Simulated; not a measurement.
Trial structure of CoW₄, not yet relaxed:

```cif
data_structure
_symmetry_space_group_name_H-M 'R-3m:H'
_symmetry_Int_Tables_number 166
_cell_length_a 4.4856
_cell_length_b 4.4856
_cell_length_c 13.7344
_cell_angle_alpha 90.000
_cell_angle_beta 90.000
_cell_angle_gamma 120.000
_cell_volume 239.33
loop_
_atom_site_label
_atom_site_type_symbol
_atom_site_symmetry_multiplicity
_atom_site_Wyckoff_symbol
_atom_site_fract_x
_atom_site_fract_y
_atom_site_fract_z
_atom_site_occupancy
Co1 Co 3 a 0.00000 0.00000 0.00000 1
W1 W 6 c 0.33333 0.66667 0.86667 1
W2 W 6 c 0.66667 0.33333 0.73333 1
```

Computed with DFT PBE, scalar-relativistic, plane waves, PAW. Settings: cutoff 420 eV, Γ-centred mesh 6×6×6 on the computed 5-atom cell, Gaussian smearing of 0.10 eV; collinear spin from starting moments 3.0 0.0 0.0 0.0 0.0 μB.

The zero of energy is the elements' standard structures at the same level; no fitted shifts are applied.

Q: Estimate its pressure, forces and energy as it stands.

A: The pressure is -10.1 GPa (the mean over three directions, positive in compression), the largest force is 0.99 eV/Å, and the energy is +0.23 eV/atom against the elements. The shortest distance is 2.75 Å.

Q: How much does it gain on relaxing, and where does it end?

A: Relaxing gains under 0.1 eV/atom (the start's value is from the coarse mesh, so the gain is rough) in 9 ionic steps and ends at +0.20 eV/atom on the finer mesh. The symmetry stays R-3m (No. 166). The volume per atom shrinks by 3.8 %, from 16.0 to 15.3 Å³. The shortest distance goes from 2.75 Å (Co–W and W–W) to 2.66 Å (W–W). Conventional cell: a = 4.437 Å, c = 13.497 Å. Around Co lie 8 W at 2.72–2.74 Å and 6 W at 3.11 Å; W on its first site has 7 W at 2.66–2.74 Å, 1 Co at 2.74 Å, 3 Co at 3.11 Å and 3 W at 3.15 Å; W on its second site has 5 W at 2.66–2.70 Å, 3 Co at 2.72 Å and 6 W at 3.13–3.15 Å.

The last run used collinear spin, a 12×12×12 mesh for its 5-atom cell and Gaussian smearing of 0.10 eV. Spin–orbit coupling, which can matter for W, is left out. Another magnetic order may lie lower. The relaxation can't lower the symmetry of the start. Symmetry constrained the relaxation, so the result can be a saddle point.

Wall times with 5 atoms in the input, where recorded: PBE single point, 9.3 s; PBE cell relaxation (2 runs), 32 s to 2.4 min each. They ran on 4 threads of Arm Neoverse V1. Launch command: `dft run input.yaml --threads 4 --pin off --max-ram 8192MiB --backend cpu --events-out ev --progress --plain --runs-dir out`. Each time covers all that its run computed. The hosts were shared, so the times are rough. The program was a development build.
